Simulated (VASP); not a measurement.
# GaP in VASP: work function with PBE

Aim: the work function of GaP with PBE.

All numbers are computed with VASP 6.6.1; they aren't measurements. Logs are shortened: lines on timing, memory, paths and dates and some standing lists are left out, and cuts for length are marked.

## 1. Starting point

The cell holds a slab with vacuum, 12 atoms: a = 3.893 Å, b = 5.505 Å, c = 30.833 Å, α = 90.00°, β = 90.00°, γ = 90.00°.

The cell was built by a generator and needn't be a form met in nature.

## 2. Work function, PBE

File INCAR:

```
  ALGO = Fast
  DIPOL = 0.5 0.5 0.500
  EDIFF = 1E-7
  ENCUT = 520
  GGA = PE
  IDIPOL = 3
  ISIF = 2
  ISMEAR = 0
  KPAR = 4
  LASPH = T
  LCHARG = T
  LDIPOL = T
  LREAL = F
  LVACPOTAV = T
  LVHAR = T
  LWAVE = F
  NELM = 100
  PREC = Accurate
  SIGMA = 0.05
```

File KPOINTS:

```
k-points
0
Gamma
  9 6 1
```

File POSCAR:

```
GaP
1.0
    3.8928208300      0.0000000000      0.0000000000
    0.0000000000      5.5052800000      0.0000000000
    0.0000000000      0.0000000000     30.8327709000
Ga P
6 6
Direct
    0.0000000000      0.0000000000      0.3421792800
    0.5000000000      0.5000000000      0.4053062500
    0.0000000000      0.0000000000      0.4684365100
    0.5000000000      0.5000000000      0.5315634900
    0.0000000000      0.0000000000      0.5946904600
    0.5000000000      0.5000000000      0.6578207200
    0.5000000000      0.2500000000      0.3421792800
    0.0000000000      0.7500000000      0.4053062500
    0.5000000000      0.2500000000      0.4684365100
    0.0000000000      0.7500000000      0.5315634900
    0.5000000000      0.2500000000      0.5946904600
    0.0000000000      0.7500000000      0.6578207200
```

Potentials or basis: VASP PAW PBE potentials, release 64 (Ga_d, P).

On the command line:

```
$ cat potpaw_PBE.64/Ga_d/POTCAR potpaw_PBE.64/P/POTCAR > POTCAR
$ mpirun -np 4 vasp_std > vasp.out
```

OUTCAR:

```text
EDIFF = 1E-7
   ENCUT = 520
   GGA = PE
   ISIF = 2
   ISMEAR = 0
   LASPH = T
   LREAL = F
   NELM = 100
   PREC = Accurate

 ion  position               nearest neighbor table
   1  0.000  0.000  0.342-   8 2.38   7 2.38   7 2.38
   2  0.500  0.500  0.405-   7 2.38   8 2.38   8 2.38   9 2.38
   3  0.000  0.000  0.468-  10 2.38   9 2.38   9 2.38   8 2.38
   4  0.500  0.500  0.532-  11 2.38   9 2.38  10 2.38  10 2.38
   5  0.000  0.000  0.595-  10 2.38  11 2.38  11 2.38  12 2.38
   6  0.500  0.500  0.658-  12 2.38  12 2.38  11 2.38
   7  0.500  0.250  0.342-   2 2.38   1 2.38   1 2.38
   8  0.000  0.750  0.405-   1 2.38   2 2.38   2 2.38   3 2.38
   9  0.500  0.250  0.468-   4 2.38   3 2.38   3 2.38   2 2.38
  10  0.000  0.750  0.532-   5 2.38   3 2.38   4 2.38   4 2.38
  11  0.500  0.250  0.595-   4 2.38   5 2.38   5 2.38   6 2.38
  12  0.000  0.750  0.658-   6 2.38   6 2.38   5 2.38

  LATTYP: Found a simple orthorhombic cell.
 ALAT       =     3.8928208300
 B/A-ratio  =     1.4142135589
 C/A-ratio  =     7.9204187006

  Lattice vectors:

 A1 = (   3.8928208300,   0.0000000000,   0.0000000000)
 A2 = (   0.0000000000,   5.5052800000,   0.0000000000)
 A3 = (   0.0000000000,   0.0000000000,  30.8327709000)

Analysis of symmetry for initial positions (statically):
=====================================================================
 Subroutine PRICEL returns:
 Original cell was already a primitive cell.

 Routine SETGRP: Setting up the symmetry group for a
 simple orthorhombic supercell.

 Subroutine GETGRP returns: Found  4 space group operations
 (whereof  2 operations were pure point group operations)
 out of a pool of  8 trial point group operations.

The static configuration has the point symmetry C_1h.
 The point group associated with its full space group is C_2v.

Analysis of symmetry for dynamics (positions and initial velocities):
=====================================================================
 Subroutine PRICEL returns:
 Original cell was already a primitive cell.

 Routine SETGRP: Setting up the symmetry group for a
 simple orthorhombic supercell.

 Subroutine GETGRP returns: Found  4 space group operations
 (whereof  2 operations were pure point group operations)
 out of a pool of  8 trial point group operations.

The dynamic configuration has the point symmetry C_1h.
 The point group associated with its full space group is C_2v.

 Subroutine INISYM returns: Found  4 space group operations
 (whereof  2 operations are pure point group operations),
 and found     1 'primitive' translations

----------------------------------------------------------------------------------------

                                     Primitive cell

  volume of cell :     660.7792

  direct lattice vectors                    reciprocal lattice vectors
     3.892820830  0.000000000  0.000000000     0.256883130  0.000000000  0.000000000
     0.000000000  5.505280000  0.000000000     0.000000000  0.181643804  0.000000000
     0.000000000  0.000000000 30.832770900     0.000000000  0.000000000  0.032433024

  length of vectors
     3.892820830  5.505280000 30.832770900     0.256883130  0.181643804  0.032433024

  position of ions in fractional coordinates (direct lattice)
     0.000000000  0.000000000  0.342179280
     0.500000000  0.500000000  0.405306250
     0.000000000  0.000000000  0.468436510
     0.500000000  0.500000000  0.531563490
     0.000000000  0.000000000  0.594690460
     0.500000000  0.500000000  0.657820720
     0.500000000  0.250000000  0.342179280
     0.000000000  0.750000000  0.405306250
     0.500000000  0.250000000  0.468436510
     0.000000000  0.750000000  0.531563490
     0.500000000  0.250000000  0.594690460
     0.000000000  0.750000000  0.657820720

  ion indices of the primitive-cell ions
   primitive index   ion index
                 1           1
                 2           2
                 3           3
                 4           4
                 5           5
                 6           6
                 7           7
                 8           8
                 9           9
                10          10
                11          11
                12          12

----------------------------------------------------------------------------------------

 KPOINTS: k-points

Automatic generation of k-mesh.
 Grid dimensions read from file:
 generate k-points for:    9    6    1

 Generating k-lattice:

  Cartesian coordinates                     Fractional coordinates (reciprocal lattice)
     0.028542570  0.000000000  0.000000000     0.111111111  0.000000000  0.000000000
     0.000000000  0.030273967  0.000000000     0.000000000  0.166666667  0.000000000
     0.000000000  0.000000000  0.032433024     0.000000000  0.000000000  1.000000000

  Length of vectors
     0.028542570  0.030273967  0.032433024

  Shift w.r.t. Gamma in fractional coordinates (k-lattice)
     0.000000000  0.000000000  0.000000000

 Subroutine IBZKPT returns following result:
 ===========================================

 Found     20 irreducible k-points:

 Following reciprocal coordinates:
            Coordinates               Weight
  0.000000  0.000000  0.000000      1.000000
  0.111111  0.000000  0.000000      2.000000
  0.222222  0.000000  0.000000      2.000000
  0.333333  0.000000  0.000000      2.000000
  0.444444  0.000000  0.000000      2.000000
  0.000000  0.166667  0.000000      2.000000
[... 12 lines left out ...]
  0.333333  0.500000  0.000000      2.000000
  0.444444  0.500000  0.000000      2.000000
   k-points           NKPTS =     20   k-points in BZ     NKDIM =     20   number of bands    NBANDS=     64
   number of dos      NEDOS =    301   number of ions     NIONS =     12
   total plane-waves  NPLWV = 302400
   dimension x,y,z NGX =    30 NGY =   42 NGZ =  240
   dimension x,y,z NGXF=    60 NGYF=   84 NGZF=  480
   ions per type =               6   6
   NGX,Y,Z   is equivalent  to a cutoff of  12.81, 12.68, 12.94 a.u.
   NGXF,Y,Z  is equivalent  to a cutoff of  25.62, 25.37, 25.88 a.u.
 SYSTEM =  unknown system
   PREC   = accura    normal or accurate (medium, high low for compatibility)
   ISTART =      0    job   : 0-new  1-cont  2-samecut
   ICHARG =      2    charge: 1-file 2-atom 10-const
   ISPIN  =      1    spin polarized calculation?
   LNONCOLLINEAR =      F non collinear calculations
   LSORBIT =      F    spin-orbit coupling
   LASPH  =      T    aspherical Exc in radial PAW
   ENCUT  =  520.0 eV  38.22 Ry    6.18 a.u.   7.24 10.24 57.33*2*pi/ulx,y,z
   NELM   =    100;   NELMIN=  2; NELMDL= -5     # of ELM steps
   EDIFF  = 0.1E-06   stopping-criterion for ELM
   LREAL  =      F    real-space projection
   EDIFFG = 0.1E-05   stopping-criterion for IOM
   NSW    =      0    number of steps for IOM
   IBRION =     -1    ionic relax: 0-MD 1-quasi-New 2-CG
   NFREE  =      0    steps in history (QN), initial steepest desc. (CG)
   ISIF   =      2    stress and relaxation
   ISYM   =      2    0-nonsym 1-usesym 2-fastsym
   POTIM  = 0.5000    time-step for ionic-motion
   TEBEG  =    0.0;   TEEND  =   0.0 temperature during run
   PSTRESS=    0.0 pullay stress
   NELECT =     108.0000    total number of electrons
   NUPDOWN=      -1.0000    fix difference up-down
   EMIN   =  10.00;   EMAX   =-10.00  energy-range for DOS
   EFERMI =   0.00;   METHOD = LEGACY
   ISMEAR =     0;   SIGMA  =   0.05  broadening in eV -4-tet -1-fermi 0-gaus
   EFERMI_NEDOS =   21; number of points for ismear=-14 and -15
   IALGO  =     68    algorithm
   IMIX   =      4    mixing-type and parameters
     AMIX     =   0.40;   BMIX     =  1.00
     AMIX_MAG =   1.60;   BMIX_MAG =  1.00
  volume/ion in A,a.u.               =      55.06       371.60
  Fermi-wavevector in a.u.,A,eV,Ry     =   0.895084  1.691464 10.900661  0.801176
  Thomas-Fermi vector in A             =   2.017371
   LORBIT       =      0    0 simple, 1 ext, 2 COOP (PROOUT), +10 PAW based schemes
   GGA     = PE    functional components
   LHFCALC =     F    Hartree Fock is set to
   AEXX    =    0.0000 exact exchange contribution
   IVDW    =     0    specifies the selected vdW correction
   LEPSILON=     F    determine dielectric tensor
   LRPA    =     F    only Hartree local field effects (RPA)
 non-spin polarized calculation
 RMM-DIIS sequential band-by-band and
 Gauss-broadening in eV      SIGMA  =   0.05
  energy-cutoff  :      520.00
  volume of cell :      660.78
 maximum number of plane-waves:     17841
 NGX is ok and might be reduce to    30
   NGX = 15   NGY = 21   NGZ =115

 number of electron     107.9999955 magnetization

 dipolmoment           0.000000      0.000000      0.001023 electrons x Angstroem

 Free energy of the ion-electron system (eV)
  ---------------------------------------------------
  ext. energy  EPLUGINS =         0.00000000
  ---------------------------------------------------
  free energy    TOTEN  =       -51.41513169 eV

  energy without entropy =      -51.41513169  energy(sigma->0) =      -51.41513169

 E-fermi :  -1.2084     XC(G=0):  -4.1919

 val. band max:       -1.4601279183   @ k =   0.0000   0.1667   0.0000
 cond. band min:      -0.7756000524   @ k =   0.0000   0.0000   0.0000
 fundamental gap:      0.6845278659
 Fermi energy:        -1.2083887505

 k-point     1 :       0.0000    0.0000    0.0000
  band No.  band energies     occupation
      1     -16.1708      2.00000
      2     -16.1646      2.00000
      3     -16.1626      2.00000
      4     -16.1568      2.00000
      5     -16.1031      2.00000
      6     -16.0985      2.00000
[... 56 lines left out ...]
     63       2.0730      0.00000
     64       2.7040      0.00000

 k-point     2 :       0.1111    0.0000    0.0000
  band No.  band energies     occupation
      1     -16.1700      2.00000
      2     -16.1630      2.00000
      3     -16.1619      2.00000
      4     -16.1551      2.00000
      5     -16.1073      2.00000
      6     -16.0995      2.00000
[... 1262 lines left out ...]
     63       3.2287      0.00000
     64       3.2700      0.00000

------------------------ aborting loop because EDIFF is reached ----------------------------------------

  FORCE on cell =-STRESS in cart. coord.  units (eV):
  Direction    XX          YY          ZZ          XY          YZ          ZX
  --------------------------------------------------------------------------------------
  -------------------------------------------------------------------------------------
  Total       -2.4852536     -2.4791171      0.3702087      0.0000000      0.0000000      0.0000000
  in kB       -6.0259415     -6.0110625      0.8976371      0.0000000      0.0000000      0.0000000
  external PRESSURE =      -3.7131223 kB  Pullay stress =       0.0000000 kB

 VOLUME and BASIS-vectors are now :
 -----------------------------------------------------------------------------
  energy-cutoff  :      520.00
  volume of cell :      660.78
      direct lattice vectors                 reciprocal lattice vectors
     3.892820830  0.000000000  0.000000000     0.256883130  0.000000000  0.000000000
     0.000000000  5.505280000  0.000000000     0.000000000  0.181643804  0.000000000
     0.000000000  0.000000000 30.832770900     0.000000000  0.000000000  0.032433024

 POSITION                                       TOTAL-FORCE (eV/Angst)
 -----------------------------------------------------------------------------------
      0.00000      0.00000     10.55034         0.000000      1.239037      1.410396
      1.94641      2.75264     12.49671         0.000000     -0.274963      0.139677
      0.00000      0.00000     14.44320         0.000000      0.195348      0.125801
      1.94641      2.75264     16.38958         0.000000      0.195348     -0.125801
      0.00000      0.00000     18.33595         0.000000     -0.274963     -0.139677
      1.94641      2.75264     20.28244         0.000000      1.239037     -1.410396
      1.94641      1.37632     10.55034         0.000000     -0.385894     -1.283293
      0.00000      4.12896     12.49671         0.000000     -0.666643     -0.517918
      1.94641      1.37632     14.44320         0.000000     -0.106885      0.171045
      0.00000      4.12896     16.38958         0.000000     -0.106885     -0.171045
      1.94641      1.37632     18.33595         0.000000     -0.666643      0.517918
      0.00000      4.12896     20.28244         0.000000     -0.385894      1.283293
 -----------------------------------------------------------------------------------
    total drift:                               -0.000000     -0.000145      0.132428

  FREE ENERGIE OF THE ION-ELECTRON SYSTEM (eV)
  ---------------------------------------------------
  free  energy   TOTEN  =       -51.4151316853 eV

  energy  without entropy=      -51.4151316853  energy(sigma->0) =      -51.41513169

 vacuum level on the upper side and lower side of the slab         3.515         3.507
```

Run time: 10 min. Hardware: 4 MPI ranks of Intel Xeon Platinum 8488C (Sapphire Rapids), shared host; peak memory 1 GiB.

Results:

```
Free energy                            : -51.4151 eV
Largest force                          : 1.877 eV/Å
Band gap on the k mesh                 : 0.68 eV, indirect (least direct gap 0.69 eV)
Ionisation potential of the upper face : 4.98 eV
```

Forces on the atoms (eV/Å):
```
Ga   0.000  1.239  1.410
Ga   0.000 -0.275  0.140
Ga   0.000  0.195  0.126
Ga   0.000  0.195 -0.126
Ga   0.000 -0.275 -0.140
Ga   0.000  1.239 -1.410
P    0.000 -0.386 -1.283
P    0.000 -0.667 -0.518
P    0.000 -0.107  0.171
P    0.000 -0.107 -0.171
P    0.000 -0.667  0.518
P    0.000 -0.386  1.283
```

PBE gaps usually lie below the measured ones, often by a third to a half.
